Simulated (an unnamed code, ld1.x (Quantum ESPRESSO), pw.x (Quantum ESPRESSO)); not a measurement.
From atom to crystal: PAW potential for tungsten (W)

- Element: W (Z = 74)
- Generator: ld1.x (Quantum ESPRESSO) 7.5
- Type: PAW
- Functional: LDA (PW92)
- Relativity: scalar-relativistic
- Frozen core: [Kr] 4d10 4f14
- Valence charge: 14
- Reference configuration: 5s2 5p6 5d4 6s2 6p0
- Partial waves: 5s (bound): rcut 1.40, rcutus 1.80 bohr; 6s (bound): rcut 1.40, rcutus 1.80 bohr; 5p (bound): rcut 1.65, rcutus 1.80 bohr; 6p (bound, empty): rcut 1.65, rcutus 1.80 bohr; 5d (bound): rcut 2.00, rcutus 2.60 bohr; 5d channel at 3.4 Ry: rcut 2.00, rcutus 2.60 bohr
- Local potential: all-electron potential smoothed inside 1.35 bohr (lloc = -1)
- Core correction: Bessel-smoothed model core inside 0.90 bohr
- Augmentation charge: BESSEL, radius 1.30 bohr

Atomic tests: cutoffs needed: 30 Ry and 45 Ry (the cutoffs (Ry, on a coarse ladder) from which the occupation-weighted sum of valence levels, in a spherical-Bessel basis at the reference potential, stays within 10 and 1 mRy of its value at 400 Ry); ghost test: no extra level below or beside the all-electron valence levels (s, p, d, f tested) (spherical-Bessel basis up to 400 Ry, 20 bohr box); largest excitation error: -172 meV (all-electron minus pseudo) for 5s1 5p6 5d4 6s2 6p0, out of 7 test configurations.

Crystal test: sc W in pw.x 7.5, no spin, 13³ k-points, Fermi–Dirac smearing 0.01 Ry, cutoffs 55/440 Ry. The reference is all-electron LAPW (unnamed code) with the same functional, mesh and smearing; V0 and B0 come from Birch–Murnaghan fits to the pressures at five volumes. Errors are pseudo minus all-electron; Δ is the rms difference of the E(V) curves that follow from these fits, minima aligned, over ±6 % about the mean V0. Mesh and smearing are coarse, so the numbers serve the comparison and aren't converged zero-temperature values; the lattice is a test structure that the element need not adopt.

All-electron: a0 = 2.590 Å (V0 = 17.36 Å³/atom), B0 = 240.5 GPa.

Task: How far does the potential miss the all-electron equation of state?

Result: mean pressure error (GPa): -4.29; a0 (Å): 2.573; a0 error (%): -0.63; B0 error (%): +0.2; Δ (meV/atom): 17.3. The largest radius (2.60 bohr) exceeds half the bond length (2.45 bohr), so the spheres overlap, which is one possible source of error among others. This is a poor potential for the solid.

```
V (Å³/atom)  P all-electron (GPa)  P pseudo (GPa)
     16.662                 10.84            5.62
     17.101                  3.80           -0.89
     17.539                 -2.36           -6.59
     17.977                 -7.76          -11.59
     18.416                -12.49          -15.96
```

Task: At the middle volume, how do free energy and pressure move when the wave cutoff is lowered (ecutrho held at 440 Ry)?

Result:

```json
{"cutoff (Ry)": "25", "shift of F (meV/atom)": "+354.0", "shift of P (GPa)": "-8.22"}
{"cutoff (Ry)": "33", "shift of F (meV/atom)": "+89.6", "shift of P (GPa)": "-2.34"}
{"cutoff (Ry)": "44", "shift of F (meV/atom)": "+6.7", "shift of P (GPa)": "-0.37"}
```

Input at the middle volume:

```
&control
  calculation='scf', prefix='x', pseudo_dir='./', outdir='./tmp', tstress=.true., disk_io='none'
/
&system
  ibrav=0, nat=1, ntyp=1, ecutwfc=55, ecutrho=440, nbnd=15,
  occupations='smearing', smearing='fd', degauss=0.01
/
&electrons
  conv_thr=1e-09, mixing_beta=0.4, electron_maxstep=70
/
ATOMIC_SPECIES
W 1.0 W.UPF
CELL_PARAMETERS angstrom
  2.59817426 0.00000000 0.00000000
  0.00000000 2.59817426 0.00000000
  0.00000000 0.00000000 2.59817426
ATOMIC_POSITIONS crystal
W 0.0000 0.0000 0.0000
K_POINTS automatic
13 13 13 0 0 0
```

```bash
pw.x < W.scf.in > W.scf.out
```

Lines of the output:

```
Message from routine setup:
     using ibrav=0 with symmetry is DISCOURAGED, use correct ibrav instead
     lattice parameter (alat)  =       4.9098  a.u.
     unit-cell volume          =     118.3590 (a.u.)^3
     number of electrons       =        14.00
     number of Kohn-Sham states=           15
     kinetic-energy cutoff     =      55.0000  Ry
     charge density cutoff     =     440.0000  Ry
     scf convergence threshold =      1.0E-09
     Exchange-correlation= SLA  PW   NOGX NOGC
     number of k points=    84  Fermi-Dirac smearing, width (Ry)=  0.0100
     iteration #  1     ecut=    55.00 Ry     beta= 0.40
     total energy              =    -741.40379453 Ry
     estimated scf accuracy    <       0.07130931 Ry
     iteration #  2     ecut=    55.00 Ry     beta= 0.40
     total energy              =    -741.40526697 Ry
     estimated scf accuracy    <       0.01322876 Ry
     iteration #  3     ecut=    55.00 Ry     beta= 0.40
     total energy              =    -741.40723601 Ry
     estimated scf accuracy    <       0.00110558 Ry
     iteration #  4     ecut=    55.00 Ry     beta= 0.40
     c_bands:  1 eigenvalues not converged
     total energy              =    -741.40775836 Ry
     estimated scf accuracy    <       0.00007530 Ry
     iteration #  5     ecut=    55.00 Ry     beta= 0.40
     total energy              =    -741.40779000 Ry
     estimated scf accuracy    <       0.00001538 Ry
     iteration #  6     ecut=    55.00 Ry     beta= 0.40
     total energy              =    -741.40779461 Ry
     estimated scf accuracy    <       0.00000033 Ry
     iteration #  7     ecut=    55.00 Ry     beta= 0.40
     total energy              =    -741.40779578 Ry
     estimated scf accuracy    <       0.00000017 Ry
     iteration #  8     ecut=    55.00 Ry     beta= 0.40
     total energy              =    -741.40779545 Ry
     estimated scf accuracy    <       0.00000113 Ry
     iteration #  9     ecut=    55.00 Ry     beta= 0.40
     total energy              =    -741.40779554 Ry
     estimated scf accuracy    <       0.00000002 Ry
     iteration # 10     ecut=    55.00 Ry     beta= 0.40
     the Fermi energy is    19.1480 ev
!    total energy              =    -741.40779556 Ry
     estimated scf accuracy    <          8.2E-10 Ry
     smearing contrib. (-TS)   =      -0.00331901 Ry
     The total energy is F=E-TS. E is the sum of the following terms:
     one-electron contribution =     -19.83034954 Ry
     hartree contribution      =      21.77629425 Ry
     xc contribution           =    -107.22146762 Ry
     ewald contribution        =    -113.26449700 Ry
     one-center paw contrib.   =    -522.86445665 Ry
     convergence has been achieved in  10 iterations
          total   stress  (Ry/bohr**3)                   (kbar)     P=      -65.87
     Message from routine punch:
     Nothing written, as per user request (disk_io='none')
```

The run at the middle volume (84 k-points, 10 iterations) took about 19 s on one core of a shared host (Neoverse-V1, 32 threads, 247 GiB, load 10).
